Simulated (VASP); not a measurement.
**LaBi in VASP: how settings move the r2SCAN single point**

Aim: see what changed inputs do to the r2SCAN single point of LaBi built on the rocksalt prototype.

Program: VASP 6.6.1. PAW datasets, plane waves. No spin polarisation and no zero-point or thermal motion.

## 1. The system as given

The cell comes from an earlier relaxation with r2SCAN in another program.

The symmetry is Fm-3m (No. 225, cubic); conventional cell a = 6.660 Å, 36.93 Å³ an atom. Near La stand 6 Bi at 3.33 Å; near Bi stand 6 La at 3.33 Å.

As a file:

```cif
data_structure
_symmetry_space_group_name_H-M 'P 1'
_symmetry_Int_Tables_number 1
_cell_length_a 4.7093
_cell_length_b 4.7093
_cell_length_c 4.7093
_cell_angle_alpha 60.000
_cell_angle_beta 60.000
_cell_angle_gamma 60.000
_cell_volume 73.85
loop_
_atom_site_label
_atom_site_type_symbol
_atom_site_fract_x
_atom_site_fract_y
_atom_site_fract_z
_atom_site_occupancy
La1 La 0.00000 0.00000 0.00000 1
Bi1 Bi 0.50000 0.50000 0.50000 1
```

## 2. The reference run

The input, INCAR:

```
ENCUT = 520.000000
SIGMA = 0.020000
EDIFF = 1.00e-07
ALGO = Normal
METAGGA = R2SCAN
PREC = Accurate
IBRION = -1
ISIF = 2
ISMEAR = -1
NBANDS = 20
NELM = 120
NSW = 0
LASPH = .TRUE.
LCHARG = .FALSE.
LWAVE = .FALSE.
LREAL = .FALSE.
```

The input, KPOINTS:

```
KPOINTS created by Atomic Simulation Environment
0
Gamma
6 6 6
0 0 0
```

The input, POSCAR:

```
La Bi
 1.0000000000000000
    -0.0000000000000000    3.3299842441066998    3.3299842441066998
     3.3299842441066998   -0.0000000000000000    3.3299842441066998
     3.3299842441066998    3.3299842441066998   -0.0000000000000000
 La  Bi
   1   1
Cartesian
  0.0000000000000000  0.0000000000000000  0.0000000000000000
  3.3299842441066994  3.3299842441066994  3.3299842441066994
```

A file KPOINTS_OPT adds named points for the levels; it doesn't enter the self-consistent loop.

Potentials: the recommended PBE PAW datasets, 26 valence electrons.

Command:

```bash
$ mpirun -np 1 vasp_std
```

The closing lines of the self-consistent loop in OSZICAR:

```text
DAV:  15    -0.908805946927E+02    0.10906E-06   -0.59322E-07  1256   0.495E-03    0.827E-04
DAV:  16    -0.908805945475E+02    0.14514E-06   -0.19324E-07   992   0.266E-03    0.213E-04
DAV:  17    -0.908805945534E+02   -0.59108E-08   -0.12949E-08   580   0.130E-03
   1 F= -.90880595E+02 E0= -.90880555E+02  d E =-.793766E-04
```

Wall time 62 s (1 MPI rank of Intel Xeon 6975P-C, shared host); peak memory 0.23 GiB.

It gives: energy (σ→0) -90.8806 eV, pressure -0.09 GPa, gap on the mesh -0.17 eV.

## 3. Altered input 1

Changes to INCAR since step 2:

```diff
@@ -16 +16,3 @@
 LREAL = .FALSE.
+IMIX = 1
+AMIX = 0.4
```

KPOINTS is that of step 2.

POSCAR is that of step 2.

Command:

```bash
$ mpirun -np 1 vasp_std
```

Standard output, without the iteration lines:

```text
POSCAR found type information on POSCAR LaBi
 POSCAR found :  2 types and       2 ions
 -----------------------------------------------------------------------------
|                                                                             |
|                                                                             |
|     You enforced a specific xc type in the INCAR file but a different       |
|     I HOPE YOU KNOW WHAT YOU ARE DOING!                                     |
|                                                                             |
 -----------------------------------------------------------------------------

 LDA part: xc-table for (None), standard interpolation
 POSCAR, INCAR and KPOINTS ok, starting setup
 FFT: planning ... GRIDC
 FFT: planning ... GRID_SOFT
 FFT: planning ... GRID
 WAVECAR not read
 entering main loop
```

OSZICAR:

```text
N       E                     dE             d eps       ncg     rms          rms(c)
DAV:   1     0.196521956280E+03    0.19652E+03   -0.11663E+04   640   0.185E+03
DAV:   2    -0.607658889925E+02   -0.25729E+03   -0.24707E+03   764   0.351E+02
DAV:   3    -0.952133471438E+02   -0.34447E+02   -0.32980E+02   844   0.167E+02
DAV:   4    -0.973143874661E+02   -0.21010E+01   -0.20967E+01  1200   0.384E+01
DAV:   5    -0.973913817171E+02   -0.76994E-01   -0.76962E-01  1024   0.568E+00    0.332E+00
DAV:   6    -0.908389957597E+02    0.65524E+01   -0.19909E+00  1116   0.153E+01    0.192E+00
DAV:   7    -0.908524084360E+02   -0.13413E-01   -0.20575E-01  1152   0.292E+00    0.128E+00
DAV:   8    -0.908653932972E+02   -0.12985E-01   -0.20627E-02  1080   0.100E+00    0.850E-01
DAV:   9    -0.908722442963E+02   -0.68510E-02   -0.52263E-03  1224   0.534E-01    0.562E-01
DAV:  10    -0.908760967673E+02   -0.38525E-02   -0.19842E-03  1184   0.379E-01    0.379E-01
DAV:  11    -0.908783924415E+02   -0.22957E-02   -0.14302E-03  1120   0.287E-01    0.265E-01
DAV:  12    -0.908794534655E+02   -0.10610E-02   -0.62290E-04  1196   0.175E-01    0.184E-01
DAV:  13    -0.908799409048E+02   -0.48744E-03   -0.22481E-04  1128   0.109E-01    0.125E-01
DAV:  14    -0.908802335640E+02   -0.29266E-03   -0.18774E-04  1080   0.929E-02    0.882E-02
DAV:  15    -0.908803912200E+02   -0.15766E-03   -0.12741E-04  1184   0.697E-02    0.642E-02
DAV:  16    -0.908805517561E+02   -0.16054E-03   -0.51475E-05  1060   0.626E-02    0.356E-02
DAV:  17    -0.908805731303E+02   -0.21374E-04   -0.11011E-05  1040   0.302E-02    0.237E-02
DAV:  18    -0.908805839420E+02   -0.10812E-04   -0.84773E-06  1072   0.202E-02    0.169E-02
DAV:  19    -0.908805895233E+02   -0.55813E-05   -0.52266E-06  1152   0.138E-02    0.124E-02
DAV:  20    -0.908805923398E+02   -0.28165E-05   -0.26592E-06  1164   0.931E-03    0.911E-03
DAV:  21    -0.908805936979E+02   -0.13581E-05   -0.14257E-06  1060   0.692E-03    0.661E-03
DAV:  22    -0.908805943472E+02   -0.64934E-06   -0.94824E-07  1132   0.540E-03    0.493E-03
DAV:  23    -0.908805946272E+02   -0.28000E-06   -0.50474E-07   996   0.384E-03    0.364E-03
DAV:  24    -0.908805947269E+02   -0.99739E-07   -0.29834E-07   900   0.295E-03
   1 F= -.90880595E+02 E0= -.90880555E+02  d E =-.794266E-04
```

Parts of OUTCAR:

```text
k-points           NKPTS =     16   k-points in BZ     NKDIM =     16   number of bands    NBANDS=     20

   NELECT =      26.0000    total number of electrons

   dimension x,y,z NGX =    36 NGY =   36 NGZ =   36
   dimension x,y,z NGXF=    72 NGYF=   72 NGZF=   72

  energy-cutoff  :      520.00
  volume of cell :       73.85
      direct lattice vectors                 reciprocal lattice vectors
     0.000000000  3.329984244  3.329984244    -0.150150861  0.150150861  0.150150861
     3.329984244  0.000000000  3.329984244     0.150150861 -0.150150861  0.150150861
     3.329984244  3.329984244  0.000000000     0.150150861  0.150150861 -0.150150861

 k-points in reciprocal lattice and weights: KPOINTS created by Atomic Simulation Env
   0.00000000  0.00000000  0.00000000       0.005
   0.16666667  0.00000000  0.00000000       0.037
   0.33333333  0.00000000  0.00000000       0.037
   0.50000000  0.00000000  0.00000000       0.019
   0.16666667  0.16666667  0.00000000       0.028
   0.33333333  0.16666667  0.00000000       0.111
   0.50000000  0.16666667  0.00000000       0.111
  -0.33333333  0.16666667  0.00000000       0.111
[... 8 more k-points ...]

 E-fermi :   6.6346

 k-point     1 :       0.0000    0.0000    0.0000
  band No.  band energies     occupation
      1     -27.5340      2.00000
      2     -15.6470      2.00000
      3     -15.6470      2.00000
      4     -15.5949      2.00000
      5     -15.5949      2.00000
      6     -15.5949      2.00000
      7     -10.7225      2.00000
      8     -10.7225      2.00000
      9     -10.7225      2.00000
     10      -4.2664      2.00000
     11       6.7218      0.02519
     12       6.7218      0.02519
     13       6.7218      0.02519
     14       7.9716      0.00000
     15       7.9716      0.00000
     16       7.9716      0.00000
     17       8.5797      0.00000
     18       8.6184      0.00000
     19       8.6186      0.00000
     20       8.9212      0.00000

 k-point     2 :       0.1667    0.0000    0.0000
  band No.  band energies     occupation
      1     -27.5305      2.00000
      2     -15.6518      2.00000
      3     -15.6518      2.00000
      4     -15.5949      2.00000
      5     -15.5935      2.00000
      6     -15.5935      2.00000
      7     -10.7990      2.00000
      8     -10.7132      2.00000
      9     -10.7132      2.00000
     10      -4.0391      2.00000
     11       5.4072      2.00000
     12       5.9750      2.00000
     13       5.9750      2.00000
     14       8.0253      0.00000
     15       8.2298      0.00000
     16       8.2298      0.00000
     17       8.7538      0.00000
     18       8.7851      0.00000
     19       8.7851      0.00000
     20       8.9242      0.00000

[... the tables of k-points 3 to 16 left out ...]

  Total       -0.0460461     -0.0460461     -0.0460461      0.0000000      0.0000000      0.0000000
  in kB       -0.9989582     -0.9989582     -0.9989582      0.0000000      0.0000000      0.0000000
  external PRESSURE =      -0.9989582 kB  Pullay stress =       0.0000000 kB

 POSITION                                       TOTAL-FORCE (eV/Angst)
 -----------------------------------------------------------------------------------
      0.00000      0.00000      0.00000        -0.000000      0.000000      0.000000
      3.32998      3.32998      3.32998         0.000000     -0.000000      0.000000
 -----------------------------------------------------------------------------------
    total drift:                                0.000000     -0.000000      0.000000

  FREE ENERGIE OF THE ION-ELECTRON SYSTEM (eV)
  ---------------------------------------------------
  free  energy   TOTEN  =       -90.8805947269 eV

  energy  without entropy=      -90.8805153003  energy(sigma->0) =      -90.88055501
```

Wall time 76 s (1 MPI rank of Intel Xeon 6975P-C, shared host); peak memory 0.23 GiB.

Changed: IMIX = 1, AMIX = 0.4. The run ends normally. Against the reference the energy moves by less than 0.1 meV/atom. The route differs and the result agrees.

## 4. Altered input 2

The input, INCAR:

```
ENCUT = 520.000000
EDIFF = 1.00e-07
ALGO = Normal
METAGGA = R2SCAN
PREC = Accurate
IBRION = -1
ISIF = 2
NBANDS = 20
NELM = 120
NSW = 0
LASPH = .TRUE.
LCHARG = .FALSE.
LWAVE = .FALSE.
LREAL = .FALSE.
ISMEAR = 0
SIGMA = 0.2
```

KPOINTS is that of step 2.

POSCAR is that of step 2.

Command:

```bash
$ mpirun -np 1 vasp_std
```

Printed to the terminal (iteration lines stand in OSZICAR):

```text
POSCAR found type information on POSCAR LaBi
 POSCAR found :  2 types and       2 ions
 -----------------------------------------------------------------------------
|                                                                             |
|                                                                             |
|     You enforced a specific xc type in the INCAR file but a different       |
|     I HOPE YOU KNOW WHAT YOU ARE DOING!                                     |
|                                                                             |
 -----------------------------------------------------------------------------

 LDA part: xc-table for (None), standard interpolation
 POSCAR, INCAR and KPOINTS ok, starting setup
 FFT: planning ... GRIDC
 FFT: planning ... GRID_SOFT
 FFT: planning ... GRID
 WAVECAR not read
 entering main loop
```

OSZICAR:

```text
N       E                     dE             d eps       ncg     rms          rms(c)
DAV:   1     0.196464579144E+03    0.19646E+03   -0.11663E+04   640   0.185E+03
DAV:   2    -0.607907515768E+02   -0.25726E+03   -0.24695E+03   764   0.351E+02
DAV:   3    -0.952144188336E+02   -0.34424E+02   -0.32920E+02   844   0.167E+02
DAV:   4    -0.973159606932E+02   -0.21015E+01   -0.20967E+01  1200   0.384E+01
DAV:   5    -0.973929597201E+02   -0.76999E-01   -0.76966E-01  1024   0.568E+00    0.332E+00
DAV:   6    -0.908411382244E+02    0.65518E+01   -0.19915E+00  1116   0.153E+01    0.192E+00
DAV:   7    -0.908605202609E+02   -0.19382E-01   -0.34245E-01  1160   0.376E+00    0.983E-01
DAV:   8    -0.908772644643E+02   -0.16744E-01   -0.31021E-02  1184   0.149E+00    0.433E-01
DAV:   9    -0.908821631657E+02   -0.48987E-02   -0.20962E-02  1108   0.152E+00    0.106E-01
DAV:  10    -0.908823192507E+02   -0.15608E-03   -0.21090E-03  1188   0.434E-01    0.249E-02
DAV:  11    -0.908823215285E+02   -0.22778E-05   -0.76790E-05  1024   0.760E-02    0.172E-02
DAV:  12    -0.908823278785E+02   -0.63500E-05   -0.79379E-05  1032   0.746E-02    0.515E-03
DAV:  13    -0.908823295724E+02   -0.16939E-05   -0.74046E-06  1184   0.203E-02    0.338E-03
DAV:  14    -0.908823291562E+02    0.41617E-06   -0.17747E-06   960   0.115E-02    0.135E-03
DAV:  15    -0.908823290498E+02    0.10638E-06   -0.61151E-07  1264   0.465E-03    0.860E-04
DAV:  16    -0.908823288966E+02    0.15328E-06   -0.16411E-07   928   0.239E-03    0.196E-04
DAV:  17    -0.908823289067E+02   -0.10148E-07   -0.11528E-08   584   0.130E-03
   1 F= -.90882329E+02 E0= -.90880109E+02  d E =-.444029E-02
```

From OUTCAR:

```text
k-points           NKPTS =     16   k-points in BZ     NKDIM =     16   number of bands    NBANDS=     20

   NELECT =      26.0000    total number of electrons

   dimension x,y,z NGX =    36 NGY =   36 NGZ =   36
   dimension x,y,z NGXF=    72 NGYF=   72 NGZF=   72

  energy-cutoff  :      520.00
  volume of cell :       73.85
      direct lattice vectors                 reciprocal lattice vectors
     0.000000000  3.329984244  3.329984244    -0.150150861  0.150150861  0.150150861
     3.329984244  0.000000000  3.329984244     0.150150861 -0.150150861  0.150150861
     3.329984244  3.329984244  0.000000000     0.150150861  0.150150861 -0.150150861

 k-points in reciprocal lattice and weights: KPOINTS created by Atomic Simulation Env
   0.00000000  0.00000000  0.00000000       0.005
   0.16666667  0.00000000  0.00000000       0.037
   0.33333333  0.00000000  0.00000000       0.037
   0.50000000  0.00000000  0.00000000       0.019
   0.16666667  0.16666667  0.00000000       0.028
   0.33333333  0.16666667  0.00000000       0.111
   0.50000000  0.16666667  0.00000000       0.111
  -0.33333333  0.16666667  0.00000000       0.111
[... 8 more k-points ...]

 E-fermi :   6.6097

 k-point     1 :       0.0000    0.0000    0.0000
  band No.  band energies     occupation
      1     -27.5325      2.00000
      2     -15.6427      2.00000
      3     -15.6427      2.00000
      4     -15.5906      2.00000
      5     -15.5906      2.00000
      6     -15.5906      2.00000
      7     -10.7215      2.00000
      8     -10.7215      2.00000
      9     -10.7215      2.00000
     10      -4.2638      2.00000
     11       6.7237      0.42038
     12       6.7237      0.42037
     13       6.7237      0.42037
     14       7.9721      0.00000
     15       7.9721      0.00000
     16       7.9721      0.00000
     17       8.5826      0.00000
     18       8.6189      0.00000
     19       8.6283      0.00000
     20       8.9248      0.00000

 k-point     2 :       0.1667    0.0000    0.0000
  band No.  band energies     occupation
      1     -27.5290      2.00000
      2     -15.6475      2.00000
      3     -15.6475      2.00000
      4     -15.5906      2.00000
      5     -15.5892      2.00000
      6     -15.5892      2.00000
      7     -10.7980      2.00000
      8     -10.7123      2.00000
      9     -10.7123      2.00000
     10      -4.0365      2.00000
     11       5.4086      2.00000
     12       5.9763      1.99999
     13       5.9763      1.99999
     14       8.0266      0.00000
     15       8.2308      0.00000
     16       8.2308      0.00000
     17       8.7568      0.00000
     18       8.7879      0.00000
     19       8.7881      0.00000
     20       8.9287      0.00000

[... the tables of k-points 3 to 16 left out ...]

  Total       -0.0317742     -0.0317742     -0.0317742     -0.0000000      0.0000000      0.0000000
  in kB       -0.6893320     -0.6893320     -0.6893320     -0.0000000      0.0000000      0.0000000
  external PRESSURE =      -0.6893320 kB  Pullay stress =       0.0000000 kB

 POSITION                                       TOTAL-FORCE (eV/Angst)
 -----------------------------------------------------------------------------------
      0.00000      0.00000      0.00000        -0.000000      0.000000     -0.000000
      3.32998      3.32998      3.32998         0.000000     -0.000000      0.000000
 -----------------------------------------------------------------------------------
    total drift:                               -0.000000      0.000000      0.000000

  FREE ENERGIE OF THE ION-ELECTRON SYSTEM (eV)
  ---------------------------------------------------
  free  energy   TOTEN  =       -90.8823289067 eV

  energy  without entropy=      -90.8778886201  energy(sigma->0) =      -90.88010876
```

It took 54 s on 1 MPI rank of Intel Xeon 6975P-C, shared host; peak memory 0.23 GiB.

Changed: ISMEAR = 0, SIGMA = 0.2. VASP runs to the end. Against the reference the energy moves by +0.2 meV/atom.

## 5. Side by side

| run | changed | ending | energy change (meV/atom) | pressure (GPa) | gap on the mesh (eV; negative: overlap) | electronic steps | time | usable |
| --- | --- | --- | --- | --- | --- | --- | --- | --- |
| ref. | – | converged | 0 | -0.1 | -0.17 | 17 | 62 s | yes |
| 1 | IMIX = 1, AMIX = 0.4 | converged | 0.0 | -0.1 | -0.17 | 24 | 76 s | yes |
| 2 | ISMEAR = 0, SIGMA = 0.2 | converged | 0.2 | -0.1 | -0.17 | 17 | 54 s | yes |

**Reading.** Of 2 altered inputs, 2 gave usable results. Among the usable ones with comparable energies, «ISMEAR = 0, SIGMA = 0.2» moves the energy most, by 0.2 meV/atom.
